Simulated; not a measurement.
A decomposition energy, worked out: AlIn2As3

Computed with an electronic-structure code, DFT PBE, scalar-relativistic, plane waves, PAW. All cells share a 420 eV cutoff and Γ-centred k meshes spaced at most about 0.3 Å⁻¹ (about 0.25 or finer for metals, 2π included). No spin polarisation.

The zero of energy is the elements' standard structures at the same level; no fitted shifts are applied.

Temperature and zero-point effects are left out. For metals, differences of a few meV/atom aren't resolved. The reference form of As is held partly by dispersion forces, which this level lacks.

A trial structure of AlIn2As3 (reached from: Al and In ordered on zinc blende sites; relaxed: space group P3m1 (No. 156), a = 4.263 Å, c = 10.463 Å) has a formation energy of -0.300 eV/atom. At its composition the lowest mixture among the elements and 2 reference phases computed alike (others may be missing) consists of these:

```
       phase             source  ΔE_f (eV/atom)
AlAs (F-43m)                COD          -0.487
InAs (F-43m)  Materials Project          -0.244
```

Problem. Write the balanced decomposition and find its energy per atom, per formula unit and per mole of formula units.

Solution. Balancing Al, In and As gives AlIn2As3 → AlAs + 2 InAs. The left side holds 6 atoms, and the products take 2/6 (AlAs) and 4/6 (InAs) of them. The mixture therefore lies at 2/6 × (-0.487) + 4/6 × (-0.244) = -0.325 eV/atom. The reaction energy is -0.325 − (-0.300) = -0.025 eV/atom. Times 6 atoms that is -0.150 eV per AlIn2As3, and times 96.485 it is -14 kJ per mole of AlIn2As3. Decomposition is downhill, so the trial structure is unstable against this mixture. A margin this small is within the errors of the functional.
